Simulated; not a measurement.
BeS built on the NiAs prototype at its r2SCAN geometry, run at 4 levels of theory. The cell comes from a prototype generator: it can be a known phase or a hypothetical one. Spin polarisation is off.

The LDA input:
```yaml
crystal:
  lattice:
    - [3.3002360792, 0.0, 0.0]
    - [-1.6501180396, 2.8580882831, 0.0]
    - [0.0, 0.0, 5.255222052]
  atoms:
    - { symbol: Be, position: [0.0, 0.0, 0.0] }
    - { symbol: Be, position: [0.0, 0.0, 0.5] }
    - { symbol: S, position: [0.3333333333, 0.6666666667, 0.25] }
    - { symbol: S, position: [0.6666666667, 0.3333333333, 0.75] }
kpoints:
  mp_grid: { grid: [12, 12, 6] }
  band_path:
    path:
      - [0.0, 0.0, 0.0]
      - [0.5, 0.0, 0.0]
      - [0.3333333333, 0.3333333333, 0.0]
      - [0.0, 0.0, 0.5]
      - [0.5, 0.0, 0.5]
      - [0.3333333333, 0.3333333333, 0.5]
    npoints: 1
hamiltonian:
  xc: lda
scf:
  occupations: { method: fixed }
  n_extra_bands: 5
output:
  forces: true
  stress: true
  eigenvalues: true
```

Main results, then, where recorded, the levels near the gap in eV from the Fermi energy (columns number the bands from 0), one row a point of the path (Γ, M, K, A, L, H):
```
Crystal: 4 atoms, lattice volume = 49.569 Å³
Symmetry: 24 space group operations
Space group: P63/mmc (ITA 194)
```
```
Basis set: ecut = 420 eV, 977 PW (Γ)
k-points: 76 of 864
SCF 1 converged in 7 iterations: F = -1918.136112 eV  dr2 = 2.50e-9
Free energy (F): -1918.136112 eV
Fermi energy:    7.870897 eV
--- Stress (GPa, compression-positive) ---
       -5.366680       0.000000       0.000000
        0.000000      -5.366680       0.000000
        0.000000       0.000000      -5.465496
  P = ⅓ Tr σ = -5.3996 GPa (-53.996 kbar)
```
```tsv
band_4	band_5	band_6	band_7	band_8	band_9	band_10
-0.797	-0.743	-0.743	0.000	3.329	4.723	5.646
-4.946	-3.449	-2.672	-0.616	3.031	3.696	3.790
-4.398	-4.398	-3.736	-3.736	1.450	7.420	7.420
-0.686	-0.686	-0.686	-0.686	4.218	4.218	5.070
-2.422	-2.422	-2.253	-2.253	3.066	3.066	4.339
-6.035	-6.035	-0.728	-0.728	3.755	3.755	4.465
```

With LDA the valence top lies at Γ and the conduction bottom at K, 1.45 eV higher; the smallest vertical gap, at Γ, is 3.33 eV.

Question: In the first input these blocks are replaced (the band path and keys that only write files left aside):
```yaml
hamiltonian:
  xc: r2scan
```
What comes out?

Answer:
```
Basis set: ecut = 500 eV, 1243 PW (Γ)
k-points: 76 of 864
SCF 1 converged in 6 iterations: F = -2000.896125 eV  dr2 = 4.77e-8
Free energy (F): -2000.896125 eV
Fermi energy:    7.939163 eV
--- Stress (GPa, compression-positive) ---
        0.002900       0.000000       0.000000
        0.000000       0.002900       0.000000
        0.000000       0.000000       0.006846
  P = ⅓ Tr σ = 0.0042 GPa (0.042 kbar)
```
```tsv
band_4	band_5	band_6	band_7	band_8	band_9	band_10
-0.821	-0.795	-0.795	0.000	4.041	5.554	6.319
-5.075	-3.556	-2.747	-0.689	3.518	4.327	4.412
-4.477	-4.477	-3.825	-3.825	1.807	8.164	8.164
-0.729	-0.729	-0.729	-0.729	4.944	4.944	5.732
-2.496	-2.496	-2.327	-2.327	3.612	3.612	4.900
-6.205	-6.205	-0.799	-0.799	4.447	4.447	5.063
```
r2SCAN gives an indirect gap of 1.81 eV, from Γ to K; the least direct gap is 4.04 eV at Γ. The mean stress is close to zero (0.00 GPa).

DDH-PBE0. Against the first input these blocks differ (the band path and keys that only write files left aside):
```yaml
crystal:
  # lattice and atoms as above
  host: atoms
kpoints:
  mp_grid: { grid: [6, 6, 4] }
hamiltonian:
  xc:
    exchange: pbe
    correlation: pbe
    exx: { coeff: inverse_dielectric }
```

```
ε∞ on k-mesh 6×6×4 of a primitive cell: xx 8.7842, yy 8.7842, zz 9.6163; 3/Tr ε∞, of that cell with its empty space = 0.1103564429467957
Basis set: ecut = 420 eV, 977 PW (Γ)
k-points: 21 of 144
SCF 1 stopped early in 2 iterations: F = -1991.845579 eV  dr2 = 1.08e-4
SCF 2 stopped early in 5 iterations: F = -1992.687768 eV  dr2 = 3.19e-7
hybrid outer 1: dexx = +7.758e-4 eV, tail = 7.56e-7 eV
SCF 3 converged in 2 iterations: F = -1992.687772 eV  dr2 = 9.00e-9
hybrid outer 2: dexx = +3.116e-8 eV, tail = 1.86e-8 eV, Δε = 2.62e-4 eV
Free energy (F): -1992.687773 eV
Fermi energy:    7.665082 eV
--- Stress (GPa, compression-positive) ---
       -0.707331       0.000000       0.000000
        0.000000      -0.707331       0.000000
        0.000000       0.000000      -1.063342
  P = ⅓ Tr σ = -0.8260 GPa (-8.260 kbar)
```
```tsv
band_4	band_5	band_6	band_7	band_8	band_9	band_10
-0.821	-0.771	-0.771	0.000	4.183	5.583	6.581
-5.143	-3.590	-2.763	-0.637	3.813	4.574	4.659
-4.552	-4.552	-3.868	-3.868	2.118	8.406	8.406
-0.713	-0.713	-0.713	-0.713	5.084	5.084	5.981
-2.508	-2.508	-2.327	-2.327	3.848	3.848	5.184
-6.302	-6.302	-0.747	-0.747	4.618	4.618	5.319
```

DDH-PBE0 gives an indirect gap of 2.12 eV, from Γ to K; the least direct gap is 4.18 eV at Γ. With the atoms held, the mean pressure is -0.8 GPa (compression positive). The stress of a hybrid is loosely converged here.

Question: In the first input these blocks are replaced (the band path and keys that only write files left aside):
```yaml
kpoints:
  mp_grid: { grid: [6, 6, 4] }
hamiltonian:
  xc: pbe0
```
What comes out?

Answer:
```
Basis set: ecut = 420 eV, 977 PW (Γ)
k-points: 21 of 144
SCF 1 stopped early in 2 iterations: F = -1991.843438 eV  dr2 = 1.10e-4
SCF 2 stopped early in 6 iterations: F = -1993.787328 eV  dr2 = 6.81e-7
hybrid outer 1: dexx = +8.504e-3 eV, tail = 4.63e-6 eV
SCF 3 converged in 3 iterations: F = -1993.787337 eV  dr2 = 1.03e-8
hybrid outer 2: dexx = +1.868e-7 eV, tail = 2.23e-8 eV, Δε = 5.08e-4 eV
Free energy (F): -1993.787337 eV
Fermi energy:    7.162492 eV
--- Stress (GPa, compression-positive) ---
       -1.656629       0.000000       0.000000
        0.000000      -1.656629       0.000000
        0.000000       0.000000      -1.795152
  P = ⅓ Tr σ = -1.7028 GPa (-17.028 kbar)
```
```tsv
band_4	band_5	band_6	band_7	band_8	band_9	band_10
-0.860	-0.797	-0.797	0.000	5.138	6.625	7.651
-5.421	-3.783	-2.869	-0.656	4.712	5.547	5.618
-4.787	-4.787	-4.060	-4.060	2.983	9.543	9.543
-0.745	-0.745	-0.745	-0.745	6.079	6.079	7.016
-2.628	-2.628	-2.429	-2.429	4.788	4.788	6.140
-6.648	-6.648	-0.771	-0.771	5.582	5.582	6.347
```
PBE0 gives an indirect gap of 2.98 eV, from Γ to K; the least direct gap is 5.14 eV at Γ. The mean pressure is -1.7 GPa (compression positive), so PBE0 would shrink the cell's volume. (The program warns that its thresholds are loose for a hybrid's stress.)

The hybrids run on coarser meshes, which limits their stresses and small splittings of levels.

Totals of different functionals can't be compared.

Time and hardware: 8 timed runs behind this (inputs of 4 atoms) needed 1.9 to 57 s of wall time each (median 9.5 s), on 2 threads of Arm Neoverse V1. Of these: LDA single point, 1.9 s; PBE band structure, 2.3 s; r2SCAN single point, 4.6 s; r2SCAN relaxation, 9.4 s; PBE relaxation, 9.6 s; PBE0 single point, 35 s. Launch command: `dft run input.yaml --threads 2 --pin off --max-ram 2211MiB --backend cpu --events-out ev --progress --plain --runs-dir out`. Each time covers all that its run computed. The machines were shared, so the times are rough. The program was a development build.
